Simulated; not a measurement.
All numbers below come from DFT PBE, scalar-relativistic, plane waves, PAW. Cutoff 420 eV, Γ-centred meshes of about 0.25 Å⁻¹ or finer for metals and 0.3 Å⁻¹ for insulators (2π included), Gaussian smearing. No spin polarisation.

All energies are static (0 K, no zero-point motion).

Two forms of Si2P were relaxed alike.

A.

```xyz
3
Lattice="3.4762 0.0000 0.0000 -1.7381 3.0105 0.0000 0.0000 0.0000 4.5017" Properties=species:S:1:pos:R:3 pbc="T T T"
Si    1.7381    1.0035    3.7058
Si    0.0000    2.0070    0.7959
P     0.0000    0.0000    2.2508
```

B.

```xyz
6
Lattice="1.8268 1.0547 11.8870 -1.8268 1.0547 11.8870 0.0000 -2.1094 11.8870" Properties=species:S:1:pos:R:3 pbc="T T T"
Si    0.0000    0.0000   20.9793
Si    0.0000    0.0000   14.6817
Si    0.0000    0.0000   12.3303
Si    0.0000    0.0000   23.3307
P     0.0000    0.0000   31.8969
P     0.0000    0.0000    3.7641
```

Question: Which is lower in energy, and by how much?

Answer: B is lower, by 242 meV/atom. A has the anti-cadmium iodide type, space group P-3m1 (No. 164), 15.7 Å³/atom and no gap on its mesh; B has space group R-3m (No. 166), 22.9 Å³/atom and a gap of 0.79 eV. Counting P atoms around Si (those within 1.25 times the shortest such distance or 1.15 times the sum of covalent radii; a plus sign parts nearer from farther groups; the shortest distance is added where it is long for a bond; a slash parts the counts of unlike sites), A has Si 3 and B has Si 3/3+3 from 3.9 Å. B holds Si–Si nets (shortest 2.29 Å); in A the shortest Si–Si distance is 2.56 Å, near bonding range too. In A, around Si lie 3 P at 2.48 Å and 3 Si at 2.56 Å; P has 6 Si at 2.48 Å. In B, Si on its first site is surrounded by 3 P at 2.32 Å and 1 Si at 2.35 Å; Si on its second site is surrounded by 4 Si at 2.29–2.35 Å; P is surrounded by 3 Si at 2.32 Å. Both come from trial cells of a structure search.

No dispersion correction is applied, so the spacing and binding between layers, chains or molecules are poorly described (R-3m), and this can change margins and order among such cells. Kohn–Sham gaps at this level usually fall short of measured ones. In P-3m1 an odd number of electrons in the primitive cell allows no gap without spin; a larger cell or a magnetic state could open one. With atoms moved at random, B came back. A had no clear such test and can be a saddle point.

Cost: of two of the runs behind this (PBE cell relaxation; inputs of 3 to 6 atoms), the shorter took 16 s of wall time and the longer 49 s, on one thread of Intel Xeon Platinum 8488C (Sapphire Rapids). Launch command: `dft run input.yaml --threads 1 --pin off --max-ram 2560MiB --backend cpu --events-out ev --progress --plain --runs-dir out`. The hosts were shared, and the program was a development build.
